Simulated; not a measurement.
## Is this C5N stable against decomposition?

Level of theory: DFT PBE, scalar-relativistic, plane waves, PAW. All cells share a 420 eV cutoff and Γ-centred k meshes spaced at most about 0.3 Å⁻¹ (about 0.25 or finer for metals, 2π included). No spin polarisation.

The zero of energy is the elements' standard structures at the same level (N₂ as a molecule); no fitted shifts are applied.

All energies are static (0 K, no zero-point motion). An odd number of electrons in the primitive cell allows no gap without spin; a larger cell or a magnetic state could open one. The reference form of C is held partly by dispersion forces, which this level lacks.

The competitors are the elements and 3 reference phases of this chemical system (from databases or known types: C2N3, C3N4, CN), relaxed at the same level; other known phases may be missing.

The candidate was reached from: RbAu5 type (P6/mmm).

```
C N
1.0
     4.47061    0.00000    0.00000
    -2.23530    3.87166    0.00000
     0.00000    0.00000    2.32775
C N
5 1
Direct
  0.66667 0.33333 0.00000
  0.50000 0.00000 0.50000
  0.50000 0.50000 0.50000
  0.00000 0.50000 0.50000
  0.33333 0.66667 0.00000
  0.00000 0.00000 0.00000
```

Q: Is it stable, and against what?

A: Not stable. Its formation energy is 3.538 eV/atom. The lowest competing mixture at this composition is this:

```tsv
phase	space group	source	share of atoms	ΔE_f (eV/atom)
C	-	element	0.8333	-0.0002
N₂ gas	-	element	0.1667	0.000
```

The lowest database cell of C (-0.0002) lies slightly below the reference, hence the non-zero entry.

The mixture lies at 0.000 eV/atom, and the candidate lies 3.54 eV/atom above it. The candidate matches no cell in the subsets of the Crystallography Open Database and the Materials Project at hand. Such a cell could exist only far from equilibrium. It holds C–C bonds in all directions (shortest 1.74 Å).
